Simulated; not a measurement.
Input

```yaml
crystal:
  lattice:
    - [3.8436383866, 0.0, 0.0]
    - [-1.9218191933, 3.3286884858, 0.0]
    - [0.0, 0.0, 5.968570359]
  atoms:
    - { symbol: "Y", position: [0.3333333333, 0.6666666667, 0.25], spin: 1.0 }
    - { symbol: "Y", position: [0.6666666667, 0.3333333333, 0.75], spin: 1.0 }
hamiltonian:
  xc: rpbe
  pseudopotentials:
    kind: paw
    paw:
      "Y": "pseudopotentials/Y.paw"
basis:
  ecutwfc: 420
  fft_grid_basis: typed
kpoints:
  mp_grid: { grid: [16, 16, 9], shift: [0, 0, 0] }
magnetization:
  spin_polarized: true
scf:
  occupations: { method: fermi_dirac, width: 0.05 }
output:
  stress: true
```

and its output:

```
Engine: dft, x86_64-unknown-linux-gnu
Pseudopotentials: kind: paw
Pseudopotential: Y, paw, valence charge 11, recommended cutoff 420 eV (normal) 
Functional definition: RPBE
  parameter kappa = 0.804
  parameter beta = 0.06672455060314922
  exchange = rpbe_x(kappa = kappa, mu = beta*pi^2/3)
  correlation = pbe_c(beta = beta)
Crystal: 2 atoms, lattice volume = 76.364 Å³
Basis set: ecut = 420 eV, 1483 PW (Γ)
Bands: 16, of which v1, the nominal top of the filled ones, is band 11 counted from 1 (10 counted from 0)
Symmetry: 24 space group operations
Space group: P63/mmc (ITA 194), of the structure as read, at distance tolerance 4.2e-5 Å
Magnetic group: BNS 194.263 (UNI 1493), of the structure as read, at distance tolerance 4.2e-5 Å
k-points: 150 of 2304
Non-local potential: Y, projectors of the file, l = 0: 3, l = 1: 2, l = 2: 2, l = 3: 1
PAW form: soft (Blöchl's): semilocal exchange-correlation on the pseudo side does not see the compensation charge
PAW frozen core: Y, regenerated for the run's functional, and the local potential with it (the file was generated under x = pbe(κ = 0.804, μ = 0.2195149727645171), c = pbe(β = 0.06672455060314922))
PAW one-centre angular grid: Y, 590 points (default); XC on 64 Gauss nodes
Initial density: superposition of atomic densities (chi_scale 0.1, normalization cell)
Starting moments: Σ|m| = 2 μB on 2 of 2 sites
Initial wavefunctions: pseudopotential atomic-orbital guess
Functional: x = rpbe, c = pbe(β = 0.06672455060314922)
iter 1 solved again at ethr=1.17e-3 eV; its pass at ethr=3.10e-3 eV (dr2=2.56e-1 eV) is discarded
SCF iter   1: F=—  HF=-7710.918116 eV  |F-HF|=—  |Δ(HF+E_count)|=         —  Δρ=1.70e-2 (↑1.70e-2 ↓9.06e-3)  dr2=2.52e-1  dr2_m=9.45e-2  M=0.986 μB ∫|m|=0.986 μB  β_m=0.30  ethr=1.17e-3  ⟨swp⟩=1.0  Hψ=27524  notcnv=0
Mixer restart at iter 1: flushing history
spin=Collinear: Kerker preconditioning applied to the charge; magnetization (m = ρ↑ − ρ↓) channel mixes plain (no charge-response kernel on spin).
SCF iter   2: F=—  HF=-7710.882559 eV  |F-HF|=—  |Δ(HF+E_count)|=   3.56e-2  Δρ=1.27e-2 (↑1.27e-2 ↓6.50e-3)  dr2=1.64e-1  dr2_m=4.89e-2  M=0.959 μB ∫|m|=0.959 μB  β_m=0.65  ethr=1.15e-3  ⟨swp⟩=1.0  Hψ=4800  notcnv=0
SCF iter   3: F=—  HF=-7710.849834 eV  |F-HF|=—  |Δ(HF+E_count)|=   3.27e-2  Δρ=1.46e-3 (↑1.46e-3 ↓1.45e-3)  dr2=4.43e-3  dr2_m=5.15e-4  M=0.860 μB ∫|m|=0.860 μB  β_m=0.82  ethr=7.47e-4  ⟨swp⟩=2.2  Hψ=8318  notcnv=0
SCF iter   4: F=—  HF=-7710.850686 eV  |F-HF|=—  |Δ(HF+E_count)|=   8.51e-4  Δρ=2.69e-4 (↑1.71e-4 ↓2.69e-4)  dr2=1.64e-4  dr2_m=9.04e-6  M=0.849 μB ∫|m|=0.849 μB  β_m=0.91  ethr=2.01e-5  ⟨swp⟩=2.2  Hψ=6139  notcnv=0
SCF iter   5: F=—  HF=-7710.850776 eV  |F-HF|=—  |Δ(HF+E_count)|=   9.03e-5  Δρ=6.87e-5 (↑6.49e-5 ↓6.87e-5)  dr2=7.65e-6  dr2_m=1.47e-6  M=0.846 μB ∫|m|=0.847 μB  β_m=0.95  ethr=7.44e-7  ⟨swp⟩=2.4  Hψ=7015  notcnv=0
SCF iter   6: F=—  HF=-7710.850787 eV  |F-HF|=—  |Δ(HF+E_count)|=   1.12e-5  Δρ=1.47e-5 (↑1.47e-5 ↓1.44e-5)  dr2=4.58e-7  dr2_m=6.69e-8  M=0.845 μB ∫|m|=0.845 μB  β_m=0.98  ethr=3.48e-8  ⟨swp⟩=2.2  Hψ=7110  notcnv=0
SCF iter   7: F=—  HF=-7710.850788 eV  |F-HF|=—  |Δ(HF+E_count)|=   6.15e-7  Δρ=5.67e-6 (↑5.54e-6 ↓5.67e-6)  dr2=1.53e-8  dr2_m=1.98e-8  M=0.844 μB ∫|m|=0.844 μB  β_m=0.99  ethr=2.08e-9  ⟨swp⟩=2.5  Hψ=6871  notcnv=0
SCF iter   8: F=—  HF=-7710.850788 eV  |F-HF|=—  |Δ(HF+E_count)|=   1.24e-7  Δρ=3.83e-6 (↑3.12e-6 ↓3.83e-6)  dr2=4.07e-9  dr2_m=8.03e-9  M=0.843 μB ∫|m|=0.844 μB  β_m=0.99  ethr=6.93e-11  ⟨swp⟩=2.5  Hψ=8137  notcnv=0
SCF iter   9: F=—  HF=-7710.850788 eV  |F-HF|=—  |Δ(HF+E_count)|=   1.02e-7  Δρ=2.63e-6 (↑1.89e-6 ↓2.63e-6)  dr2=2.29e-9  dr2_m=3.38e-9  M=0.842 μB ∫|m|=0.843 μB  β_m=1.00  ethr=1.85e-11  ⟨swp⟩=2.8  Hψ=8779  notcnv=0
SCF iter  10: F=—  HF=-7710.850788 eV  |F-HF|=—  |Δ(HF+E_count)|=   1.02e-7  Δρ=5.27e-7 (↑5.27e-7 ↓4.69e-7)  dr2=2.12e-10  dr2_m=1.16e-10  M=0.841 μB ∫|m|=0.841 μB  β_m=1.00  ethr=1.04e-11  ⟨swp⟩=3.2  Hψ=9736  notcnv=0
SCF iter  11: F=-7710.850788 eV  HF=-7710.850788 eV  |F-HF|=1.14e-10  |Δ(HF+E_count)|=   2.39e-9  Δρ=1.86e-7 (↑1.86e-7 ↓1.67e-7)  dr2=1.06e-11  dr2_m=1.93e-11  M=0.841 μB ∫|m|=0.841 μB  ethr=1.00e-12  ⟨swp⟩=1.0  Hψ=15278  notcnv=0
SCF 1 converged in 11 iterations: F = -7710.850788 eV  dr2 = 1.06e-11
SCF converged after 11 iterations
Magnetization: 0.8407 μB (11.4204 up, 10.5796 down)
Absolute magnetization: 0.8411 μB (∫|ρ↑−ρ↓|, with the PAW one-centre terms)
Spin contamination: 0.0073 ħ² per cell (⟨S²⟩ above its minimum at these occupations)
Per-site moments (μB) at R_I (Å): [(0.24076030468295642, 1.5340606420641725), (0.24076030468295653, 1.5340606420641725)]
Free energy (F): -7710.850788 eV
Harris-Foulkes:  -7710.850788 eV  (|F-HF|=1.14e-10)
Internal energy: -7710.820543 eV  (E = F + TS)
E sigma→0 (E₀):  -7710.835666 eV
Entropy (-TS):   -0.030245 eV (-15.123 meV/atom)
Fermi energy:    7.847208 eV
--- Per-component energies (eV) ---
  E_band       = -283.502360
  E_kinetic    = 603.699976
  E_local      = -1335.012410  (includes V_loc(G=0)·N_el)
  E_nonlocal   = 97.765354
  E_hartree    = 424.380326
  E_xc         = -344.666258
  E_vxc        = -394.199027  (∫ρ·V_xc dr)
  E_paw        = -5662.952087  (= ΣΔE_a)
  E_vpaw       = -104.516877  (= ΣTr[D̂ρ^β])
  E_aug_tail   = 0.000007  (compensation charges beyond the density's cutoff)
  E_ewald      = -1493.891626
  E_core_change = -0.143825  (= ΣΔE_core)
  E_smearing   = -0.030245  (= −TS)
  E_closure    = 0.000000  (closes the sum)
  Σ components = -7710.850788   (vs F -7710.850788, Δ=0.00e0)
--- Stress (GPa, compression-positive) ---
       -3.763660      -0.000000       0.000000
       -0.000000      -3.763660      -0.000000
        0.000000      -0.000000      -2.915590
  P = ⅓ Tr σ = -3.4810 GPa (-34.810 kbar)
```

Run time: the RPBE equation of state behind this (2 atoms in its input) needed 6.3 s of wall time on 4 threads (processor not recorded). The program was a development build.
